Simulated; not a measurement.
**Two states of Cr2FeO4**

```
Fe O Cr
1.0
     0.00000    5.79883    0.00000
     5.79883    0.00000    0.00000
     2.89941    2.89941   -4.27865
Fe O Cr
2 8 4
Direct
  0.00000 0.00000 0.00000
  0.75000 0.25000 0.50000
  0.63100 0.39200 0.21600
  0.14200 0.40300 0.71600
  0.15300 0.39200 0.21600
  0.14200 0.88100 0.71600
  0.11900 0.85800 0.28400
  0.60800 0.36900 0.78400
  0.59700 0.85800 0.28400
  0.60800 0.84700 0.78400
  0.87500 0.62500 0.75000
  0.37500 0.62500 0.25000
  0.37500 0.62500 0.75000
  0.37500 0.12500 0.25000
```

Single point with PBE, with U_eff = 5.12 eV on Cr d, U_eff = 5.4 eV on Fe d (all-electron-ortho-atomic projectors). Cutoff 420 eV, PAW datasets, 4×4×4 Γ-centred k mesh, fermi-dirac filling (width 0.0173 eV).

State A: Fe1 up, Fe2 up, Cr11 up, Cr12 down, Cr13 down, Cr14 down (collinear spin). State B: Fe1 up, Fe2 down, Cr11 down, Cr12 down, Cr13 up, Cr14 up (collinear spin).

Problem. Compare the two self-consistent states.

Solution. State B is lower by 1.6 meV an atom at zero smearing.

| state | free energy (meV/atom) | largest moment in a small sphere (μB) | net moment (μB/cell) | gap on mesh (eV) | pressure (GPa) | largest force (eV/Å) |
| --- | --- | --- | --- | --- | --- | --- |
| A | 1.6 | 3.25 | 2.00 | 2.50 | 13.2 | 1.28 |
| B | 0.0 | 3.25 | 0.00 | 2.61 | 13.3 | 1.12 |

Origin: a known structure type with other elements, at an estimated volume, so it need not be a known compound. Caveats: atoms or cell far from equilibrium; gaps of Fe, Co and Ni magnets come out low on these datasets.

Timing: of two timed runs behind this (inputs of 14 atoms), the shorter needed 3 min of wall time and the longer 3.5 min, on 2 threads (processor not recorded). The program was a development build.
